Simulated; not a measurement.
Input and output of a single-point calculation on WSi2N4 (MoSi2N4-type monolayer) (a PAW code, PBE). The cell was relaxed with r2SCAN and then strained (uniaxial +1.0 % along x, other directions held), with the atoms relaxed again with r2SCAN; k points keep the names of the unstrained zone.

Input (YAML):
```yaml
crystal:
  lattice:
    - [2.9247471902, 0.0, 0.0]
    - [-1.4623735951, 2.5078270954, 0.0]
    - [0.0, 0.0, 37.7607894608]
  atoms:
    - { symbol: W, position: [-0.0014499733, -0.0028999466, 0.3442724632] }
    - { symbol: "N", position: [0.3323212821, 0.6646425643, 0.3772957705] }
    - { symbol: "N", position: [0.3323212821, 0.6646425643, 0.3112491559] }
    - { symbol: Si, position: [0.3337154341, 0.6674308682, 0.4232728713] }
    - { symbol: Si, position: [0.3337154341, 0.6674308682, 0.2652720551] }
    - { symbol: "N", position: [0.6680216038, 0.3360432075, 0.4361680947] }
    - { symbol: "N", position: [0.6680216038, 0.3360432075, 0.2523768317] }
  periodic: [true, true, false]
kpoints:
  mp_grid: { grid: [12, 12, 1] }
  band_path:
    path:
      - [0.0, 0.0, 0.0]
      - [0.5, 0.0, 0.0]
      - [0.3333333333, 0.3333333333, 0.0]
      - [0.335938, 0.332031, 0.0]
    npoints: 1
hamiltonian:
  xc: pbe
scf:
  occupations: { method: fermi_dirac, width: 0.02 }
  n_extra_bands: 5
output:
  forces: true
  stress: true
  eigenvalues: true
```

Command: `dft run input.yaml --threads 2 --pin off --max-ram 20275MiB --backend cpu --events-out ev --progress --plain --runs-dir out`.

Q: It took 15 s on 2 threads of AMD EPYC 7R13 Processor (Zen 3) (shared host), load about 1.4 per core. What peak of host memory did it reach?

A: About 0.82 GiB.

Main lines of the log:
```
Pseudopotential: W, paw, valence charge 14, recommended cutoff 420 eV (normal)
Pseudopotential: N, paw, valence charge 5, recommended cutoff 420 eV (normal)
Pseudopotential: Si, paw, valence charge 4, recommended cutoff 420 eV (normal)
Functional definition: PBE
Crystal: 7 atoms, lattice volume = 276.966 Å³
Basis set: ecut = 420 eV, 5383 PW (Γ)
Bands: 26, of which v1, the nominal top of the filled ones, is band 21 counted from 1 (20 counted from 0)
Symmetry: 4 space group operations
Space group: Amm2 (ITA 38)
k-points: 43 of 144 (time reversal used)
Free energy (F): -13198.927549 eV
Fermi energy:    -3.999244 eV
--- Forces (eV/Å), atoms counted from 1 ---
  atom   1  W       0.00000    -0.00956      0.00000
  atom   2  N       0.00000      0.00344    -0.08055
  atom   3  N       0.00000      0.00344      0.08055
  atom   4  Si      0.00000    -0.00682      0.02387
  atom   5  Si      0.00000    -0.00682    -0.02387
  atom   6  N       0.00000      0.00816      0.31491
  atom   7  N       0.00000      0.00816    -0.31491
--- 2D stress c σ (N/m, compression-positive) ---
        0.175221       0.000000       0.000000
        0.000000       4.135687       0.000000
        0.000000       0.000000       0.000000
  P = ½ c Tr σ = 2.1555 N/m
```

bands.tsv, columns around the gap (it counts bands from 0):
```tsv
# k_distance	band_16	band_17	band_18	band_19	band_20	band_21	band_22	band_23	band_24
# fermi_ev = -3.999244
# [0, 0, 0] at k_distance = 0.000000
# [0.5, 0, 0] at k_distance = 1.243424
# [0.3333333333, 0.3333333333, 0] at k_distance = 1.964896
# [0.335938, 0.332031, 0] at k_distance = 1.970492
# levels_relative_to = fermi_ev
0.000	-4.979	-3.872	-3.820	-3.663	-0.990	1.828	1.951	2.530	2.558
1.243	-5.374	-4.094	-3.357	-3.233	-2.302	1.237	1.744	2.941	3.095
1.965	-5.980	-4.441	-3.839	-3.536	-1.335	1.004	3.687	4.174	4.383
1.970	-5.980	-4.441	-3.839	-3.536	-1.335	1.004	3.685	4.176	4.387
```
In order the rows are Γ, M, K, K.

PBE gives an indirect gap of 1.99 eV, from Γ to K; the least direct gap is 2.34 eV at K. With the atoms held, the mean in-plane stress is +2.16 N/m (compression positive). The largest force is 0.32 eV/Å.

Note: simulated data, non-magnetic, for a generated structure that need not be the stable one.

No spin-orbit coupling is included; it can move band edges with weight on the heavy atoms by tenths of an eV.
